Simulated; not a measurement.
**Zr3N4 at a changed volume — Zr-91 NMR of the central transition**

Cell: a structure deposited in the COD, relaxed with PBE at fixed cell and then changed (volume scaled by 1.06, ions relaxed).

Space group I-43d (No. 220); a = 6.8722 Å.

| site | Wyckoff | site symmetry | x | y | z |
| --- | --- | --- | --- | --- | --- |
| Zr | 12a | -4.. | 0.3750 | 0.0000 | 0.2500 |
| N | 16c | .3. | 0.0603 | 0.0603 | 0.0603 |

One atom of each set is listed; the run and its k-mesh use a cell of 14 atoms with edges of 5.95, 5.95, 5.95 Å.

All values are calculated (DFT, PBE, plane waves and PAW, scalar-relativistic, 420 eV cutoff, Γ-centred 6×6×6 k-points, Fermi–Dirac smearing 0.02 eV), not measured.

Zr-91 has I = 5/2 and Q = -176.0 mb (Pyykkö 2018); at 14.1 T its Larmor frequency is ν₀ = 56.0 MHz. Only the quadrupole interaction is simulated: positions count from each site's isotropic chemical shift, and shift anisotropy, dipolar and J coupling are left out.

Q: Give C_Q, η, the quadrupolar product P_Q = |C_Q|(1 + η²/3)^½, the second-order isotropic shift and the breadth of the pattern (static powder) for each Zr site.

A: 

```
site         first shell  C_Q (MHz)     η  P_Q (MHz)  δ_QIS (ppm)  breadth (kHz)
  Zr  8 N at 2.22–2.56 Å      -63.0  0.00       63.0        -7578           2212
```

δ_QIS = −(ν_Q²/30ν₀²)[I(I+1) − 3/4](1 + η²/3) × 10⁶ ppm with ν_Q = 3|C_Q|/[2I(2I−1)]; it falls as 1/B₀² in ppm, and the breadth as 1/B₀ in kHz.

An axis of threefold or higher order runs through Zr, so V_zz lies along it and η is zero.

With ν_Q/ν₀ up to 0.17, terms beyond second order are no longer negligible.

Without spin–orbit coupling (the program notes it for Zr) the gradients can shift by some per cent, and by up to a factor of two, as the program warns. At this changed cell the PBE pressure is -6 GPa.

The relaxation (4 steps) took 21 s of wall time (71 s of CPU time) and 0.76 GiB at its peak, on 4 threads of Intel Xeon Platinum 8259CL CPU @ 2.50GHz (Skylake/Cascade Lake) (x86_64; 16 cores open to the job, memory cap 8.0 GiB, no GPU), a shared host with a load of 0.6 a core.
